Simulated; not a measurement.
Ta, diamond: geometry optimisation

The calculation used DFT, PBE, plane waves (420 eV) with PAW, scalar-relativistic.

k-point mesh 9×9×9, Fermi-Dirac smearing 0.1 eV, no spin polarisation. Cell and atoms relax.

Starting structure:

```yaml
crystal:
  lattice:
    - [0.0, 2.8998653517, 2.8998653517]
    - [2.8998653517, 0.0, 2.8998653517]
    - [2.8998653517, 2.8998653517, 0.0]
  atoms:
    - { symbol: Ta, position: [0.125, 0.125, 0.125] }
    - { symbol: Ta, position: [0.875, 0.875, 0.875] }
hamiltonian:
  xc: pbe
  pseudopotentials:
    kind: paw
    paw:
      Ta: "pseudopotentials/Ta.paw"
basis:
  ecutwfc: 420
  fft_grid_basis: typed
kpoints:
  mp_grid: { grid: [9, 9, 9], shift: [0, 0, 0] }
magnetization:
  spin_polarized: false
scf:
  occupations: { method: fermi_dirac, width: 0.1 }
relax:
  max_steps: 60
  f_tol: 0.01
  cell: {}
```

Q: The pressure at the start is 13.8 GPa. By how much does the volume change?

A: From 24.39 to 28.46 Å³ per atom, 16.7 %. The final cell has a = 6.106 Å.

Q: How much energy does the relaxation gain?

A: 157.5 meV per atom.

Path of the relaxation (the plane waves are chosen anew near the end, which can shift the energy a little):

| step | E − E(final) (meV/atom) | V (Å³/atom) | P (GPa) | max force (eV/Å) |
| --- | --- | --- | --- | --- |
| 0 | 157.45 | 24.386 | 13.78 | 0.000 |
| 1 | 2.32 | 28.129 | 0.82 | 0.000 |
| 2 | 1.57 | 28.404 | 0.13 | 0.000 |
| 3 | 1.56 | 28.455 | 0.00 | 0.000 |
| 4 | 0.00 | 28.455 | 0.04 | 0.000 |

The PBE relaxation behind this (2 atoms in its input) needed 11 s of wall time on one thread of Intel Xeon Platinum 8259CL (Skylake/Cascade Lake). Launch command: `dft run input.yaml --threads 1 --pin off --max-ram 3584MiB --backend cpu --events-out ev --progress --plain --runs-dir out`. The host was shared, and the program was a development build.
